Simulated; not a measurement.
## PbClF, a known structure type with other elements, at an estimated volume

```
Pb F Cl
1.0
     4.14293    0.00000    0.00000
     0.00000    4.14293    0.00000
     0.00000    0.00000    7.52268
Pb F Cl
2 2 2
Direct
  0.00000 0.50000 0.19500
  0.50000 0.00000 0.80500
  0.00000 0.00000 0.00000
  0.50000 0.50000 0.00000
  0.00000 0.50000 0.65000
  0.50000 0.00000 0.35000
```

Level: PBE, no spin polarisation; 420 eV; 6×6×4 Γ-centred mesh; fermi-dirac occupations (width 0.1 eV); the program, fixed geometry.

Task: Where is the largest force?

Result: The largest is on Pb2 (and as large on other atoms): 0.49 eV/Å, components (0.00, 0.00, -0.49). It makes 125° with the line to a nearest neighbour, F3 at 2.54 Å.

Task: What do density and ELF say about some of the short contacts?

Result: Pb–F at 2.54 Å: least valence density 0.24 e/Å³ and ELF 0.12 there, a closed-shell (ionic or weak) contact. F–F at 2.93 Å: least valence density 0.07 e/Å³ and ELF 0.02 there, a closed-shell (ionic or weak) contact. Cl–Pb at 3.15 Å: least valence density 0.14 e/Å³ and ELF 0.13 there, a closed-shell (ionic or weak) contact. Both are smooth PAW fields, read partly inside the augmentation spheres.

Task: What is the band gap?

Result: The gap is 3.28 eV, direct at the points sampled. A semilocal functional usually gives too small a gap.

Task: What is the character of the valence top and the conduction bottom?

Result: Within 0.7 eV of the edges, the states project mainly on Cl p (82 %) below the gap and on Pb p (82 %) above it.

Origin: a known structure type with other elements, at an estimated volume, so it need not be a known compound. Caveats: no spin-orbit coupling, which can shift this gap by tenths of an eV.

Run time: the run behind this (6 atoms in its input) needed 40 s (wall time) on one thread (processor not recorded). The program was a development build.
